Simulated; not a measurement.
The calculation used DFT PBE, scalar-relativistic, plane waves, PAW. All cells share a 420 eV cutoff and Γ-centred k meshes spaced at most about 0.3 Å⁻¹ (about 0.25 or finer for metals, 2π included). No spin polarisation.

These are static total energies at zero pressure.

Two relaxed structures of Si₃Sb₂Te:

A. Space group P3m1 (No. 156), trigonal, a = 4.059 Å, c = 11.940 Å. Si on its first site has 1 Si at 2.33 Å and 3 Sb at 2.63 Å; Si on its second site has 1 Si at 2.33 Å and 3 Sb at 2.63 Å; around Si on its third site lie 3 Te at 2.72 Å and 3 Sb at 3.09 Å; around Sb on its first site lie 3 Si at 2.63 Å; Te has 3 Si at 2.72 Å; 1 more site not described.

B. Space group C2/m (No. 12), monoclinic, a = 16.015 Å, b = 4.446 Å, c = 10.360 Å, β = 107.2°. Si on its first site has 1 Si at 2.35 Å and 3 Sb at 2.62–2.69 Å; around Si on its second site lie 1 Si at 2.35 Å, 1 Te at 2.61 Å and 2 Sb at 2.68 Å; around Si on its third site lie 1 Si at 2.38 Å, 2 Te at 2.63 Å and 1 Sb at 2.63 Å; around Sb on its first site lie 3 Si at 2.62–2.68 Å; Te is surrounded by 3 Si at 2.61–2.63 Å; 1 more site not described.

**Question.** Which would you expect to be lower, and how large is the difference?

**Answer.** A is lower, by 37 meV/atom. A has space group P3m1 (No. 156), 28.4 Å³/atom and no gap on its mesh; B has space group C2/m (No. 12), 29.4 Å³/atom and no gap. Counting all near atoms (for each partner element, those within 1.25 times its shortest distance or 1.15 times the sum of covalent radii, where it is the nearest in units of that sum or under 1.3; a plus sign parts groups by distance over the sum of covalent radii; a slash parts the counts of unlike sites), A has Si 4/6, Sb 3/3+3, Te 3 and B has Si 4, Sb 3, Te 3. A and B both hold Si–Si pairs. Even the lower one lies +0.14 eV/atom against the reference forms of the elements (uncorrected), so neither is stable at this level. Both come from invented guesses.

Weakly bound directions are ill-defined at this level, which has no dispersion term (P3m1, C2/m), and this can change margins and order among such cells. Spin–orbit coupling, which can matter for Sb and Te, is left out. Cells relaxed within their symmetry can be saddle points.
